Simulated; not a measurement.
input.yaml

```yaml
crystal:
  lattice:
    - [7.0409427952, 0.0, 0.0]
    - [0.0, 7.0409427952, 0.0]
    - [0.0, 0.0, 7.0409427952]
  atoms:
    - { symbol: Ca, position: [0.0, 0.0, 0.0] }
    - { symbol: Ca, position: [0.5, 0.5, 0.5] }
    - { symbol: Ca, position: [0.25, 0.0, 0.5] }
    - { symbol: Ca, position: [0.75, 0.0, 0.5] }
    - { symbol: Ca, position: [0.5, 0.25, 0.0] }
    - { symbol: Ca, position: [0.5, 0.75, 0.0] }
    - { symbol: Ca, position: [0.0, 0.5, 0.25] }
    - { symbol: Ca, position: [0.0, 0.5, 0.75] }
hamiltonian:
  xc: lda
  pseudopotentials:
    kind: paw
    paw:
      Ca: "pseudopotentials/Ca.paw"
basis:
  ecutwfc: 420
  fft_grid_basis: typed
kpoints:
  mp_grid: { grid: [4, 4, 4], shift: [0, 0, 0] }
magnetization:
  spin_polarized: false
scf:
  occupations: { method: fermi_dirac, width: 0.1 }
relax:
  max_steps: 60
  f_tol: 0.01
  cell: {}
```

Terminal output

```
Warning: the record states the generating functional pbe (its physics header spells it `PBE`), which answers neither for hamiltonian.xc's functional nor for the lda family's — results may be inconsistent (PPs are generated against a specific XC)
Engine: dft, x86_64-unknown-linux-gnu
Pseudopotentials: kind: paw
Pseudopotential: Ca, paw, valence charge 10, recommended cutoff 420 eV (normal) 
Functional definition: SPW92
  exchange = slater_x
  correlation = pw_c
Crystal: 8 atoms, lattice volume = 349.054 Å³
Basis set: ecut = 420 eV, 6859 PW (Γ)
Bands: 48, of which v1, the nominal top of the filled ones, is band 40 counted from 1 (39 counted from 0)
Symmetry: 48 space group operations
Space group: Pm-3n (ITA 223), of the structure as read, at distance tolerance 7.0e-5 Å
k-points: 10 of 64
Non-local potential: Ca, projectors of the file, l = 0: 3, l = 1: 2, l = 2: 2
PAW form: soft (Blöchl's): semilocal exchange-correlation on the pseudo side does not see the compensation charge
PAW frozen core: Ca, regenerated for the run's functional, and the local potential with it (the file was generated under x = pbe(κ = 0.804, μ = 0.2195149727645171), c = pbe(β = 0.06672455060314922))
PAW one-centre angular grid: Ca, 110 points (default); XC on 64 Gauss nodes
Initial density: superposition of atomic densities (neutral atoms: chi_scale 0, normalization atom), corrected by the library's trained network
Initial wavefunctions: pseudopotential atomic-orbital guess
Functional: x = slater, c = lda
SCF iter   1: F=—  HF=-14180.393460 eV  |F-HF|=—  |Δ(HF+E_count)|=         —  Δρ=3.65e-3  dr2=2.30e-2  ethr=1.77e-3  ⟨swp⟩=13.7  Hψ=5611  notcnv=0
automatic band count: the SCF goes on with 56 bands, as 48 were too few: the levels above may hold too much charge
SCF iter   2: F=—  HF=-14180.398284 eV  |F-HF|=—  |Δ(HF+E_count)|=   4.82e-3  Δρ=2.06e-3  dr2=7.51e-3  ethr=2.88e-5  ⟨swp⟩=2.2  Hψ=820  notcnv=0
SCF iter   3: F=—  HF=-14180.399861 eV  |F-HF|=—  |Δ(HF+E_count)|=   1.58e-3  Δρ=2.94e-4  dr2=4.17e-4  ethr=9.39e-6  ⟨swp⟩=2.9  Hψ=988  notcnv=0
SCF iter   4: F=—  HF=-14180.399949 eV  |F-HF|=—  |Δ(HF+E_count)|=   8.75e-5  Δρ=7.73e-5  dr2=3.09e-5  ethr=5.21e-7  ⟨swp⟩=2.0  Hψ=623  notcnv=0
SCF iter   5: F=—  HF=-14180.400310 eV  |F-HF|=—  |Δ(HF+E_count)|=   3.61e-4  Δρ=1.64e-5  dr2=1.25e-6  ethr=3.86e-8  ⟨swp⟩=3.0  Hψ=1016  notcnv=0
SCF iter   6: F=-14180.400309 eV  HF=-14180.400309 eV  |F-HF|=7.14e-9  |Δ(HF+E_count)|=   5.06e-7  Δρ=3.47e-6  dr2=4.50e-8  ethr=1.25e-10  ⟨swp⟩=3.0  Hψ=2093  notcnv=0
SCF 1 converged in 6 iterations: F = -14180.400309 eV  dr2 = 4.50e-8
relax step   1: F+E_penalty+E_count = -14180.40030911 eV  Δ(F+E_penalty+E_count) = +0.000e0 eV  max|allowed force component| = 2.092e-18 eV/Å  Δτ_max = 0.0000 Å  P = -1.971 GPa  Ω = 349.054 Å³  (6 SCF iters, dr2 threshold 1.00e-7 eV, accepted)
...
SCF iter   4: F=—  HF=-14180.687605 eV  |F-HF|=—  |Δ(HF+E_count)|=  2.71e-10  Δρ=6.09e-7  dr2=5.56e-10  ethr=4.94e-12  ⟨swp⟩=2.6  Hψ=1021  notcnv=0
SCF iter   5: F=-14180.687605 eV  HF=-14180.687605 eV  |F-HF|=2.73e-11  |Δ(HF+E_count)|=  2.16e-10  Δρ=8.84e-8  dr2=5.16e-11  ethr=1.00e-12  ⟨swp⟩=4.7  Hψ=1563  notcnv=0
SCF 5 converged in 5 iterations: F = -14180.687605 eV  dr2 = 5.16e-11
relax step   5: F+E_penalty+E_count = -14180.68760542 eV  Δ(F+E_penalty+E_count) = +2.392e-4 eV  max|allowed force component| = 1.705e-17 eV/Å  Δτ_max = 0.0000 Å  P = -0.018 GPa  Ω = 306.838 Å³  stress off target by 1.84e-2 GPa  SCF on the basis re-selected at this cell (its energy is not comparable with the rows above)  (5 SCF iters)
basis re-selected at this cell: Δ(F+E_penalty+E_count) = +2.392e-4 eV, ΔP = -0.001 GPa vs the last step (what re-selecting the basis moved, of the pressure what is left beyond the Pulay correction that the steps carried, after the strain that the cell walked since its last selection, with what the two solves' SCF thresholds leave and, on support functions, any second-order correction that the steps lacked; it is no measure of the basis error at this ecutwfc). This SCF's stress stands 1.84e-2 GPa from its target on what of the cell is left free (relax.cell.stress_tol is 5.00e-2 GPa) and its largest allowed force component is 1.70e-17 eV/Å (relax.f_tol is 1.00e-2 eV/Å): within both
SCF converged after 5 iterations
Free energy (F): -14180.687605 eV
Harris-Foulkes:  -14180.687605 eV  (|F-HF|=2.73e-11)
Internal energy: -14180.435679 eV  (E = F + TS)
E sigma→0 (E₀):  -14180.561642 eV
Entropy (-TS):   -0.251926 eV (-31.491 meV/atom)
Fermi energy:    5.451056 eV
--- Per-component energies (eV) ---
  E_band       = -1338.969354
  E_kinetic    = 2207.970644
  E_local      = -6600.487850  (includes V_loc(G=0)·N_el)
  E_nonlocal   = 538.323262
  E_hartree    = 2195.219776
  E_xc         = -1072.237525
  E_vxc        = -1347.555528  (∫ρ·V_xc dr)
  E_paw        = -6529.682491  (= ΣΔE_a)
  E_vpaw       = -527.659214  (= ΣTr[D̂ρ^β])
  E_aug_tail   = -0.000041  (compensation charges beyond the density's cutoff)
  E_ewald      = -4921.806781
  E_core_change = 2.265326  (= ΣΔE_core)
  E_smearing   = -0.251926  (= −TS)
  E_closure    = 0.000000  (closes the sum)
  Σ components = -14180.687605   (vs F -14180.687605, Δ=0.00e0)
--- Forces (eV/Å), atoms counted from 1 ---
  atom   1  Ca    -0.00000000     0.00000000     0.00000000
  atom   2  Ca     0.00000000    -0.00000000     0.00000000
  atom   3  Ca     0.00000000    -0.00000000    -0.00000000
  atom   4  Ca    -0.00000000     0.00000000     0.00000000
  atom   5  Ca    -0.00000000     0.00000000     0.00000000
  atom   6  Ca     0.00000000     0.00000000    -0.00000000
  atom   7  Ca    -0.00000000     0.00000000     0.00000000
  atom   8  Ca     0.00000000    -0.00000000    -0.00000000
  max |Σ_I F_I| component: 2.09e-17 eV/Å
--- Stress (GPa, compression-positive) ---
       -0.018403      -0.000000       0.000000
       -0.000000      -0.018403       0.000000
        0.000000       0.000000      -0.018403
  P = ⅓ Tr σ = -0.0184 GPa (-0.184 kbar)
--- Relaxed structure (4 steps of the walk, 4 accepted, 1 SCFs on fresh bases) ---
  F+E_penalty+E_count = -14180.68760542 eV   max|allowed force component| = 1.705e-17 eV/Å   (the final SCF, on the basis selected at the relaxed cell)
  cell:  # Å, volume = 306.8384 Å³
    - [6.744813198004821, 3.530871564709932e-34, -7.703719777548942e-34]
    - [-8.024708101613483e-34, 6.744813198004821, -5.135813185032629e-34]
    - [-1.0271626370065256e-33, -5.135813185032629e-34, 6.744813198004821]
  atoms:
    - { symbol: Ca, position: [-4.134158680824105e-35, 1.706687196095112e-35, 2.0087576963039376e-35] }
    - { symbol: Ca, position: [0.49999999999999994, 0.49999999999999994, 0.49999999999999994] }
    - { symbol: Ca, position: [0.24999999999999997, -9.838327116970871e-35, 0.49999999999999994] }
    - { symbol: Ca, position: [0.75, -1.0901472812621092e-34, 0.49999999999999994] }
    - { symbol: Ca, position: [0.49999999999999994, 0.24999999999999997, 1.6668414926777367e-35] }
    - { symbol: Ca, position: [0.49999999999999994, 0.75, 1.6668414926777378e-35] }
    - { symbol: Ca, position: [5.58908335979602e-35, 0.49999999999999994, 0.24999999999999997] }
    - { symbol: Ca, position: [6.785790072487731e-35, 0.49999999999999994, 0.75] }
```

Cost: the run behind this (8 atoms in its input) took 35 s of wall time on 2 threads (processor not recorded). The program was a development build.
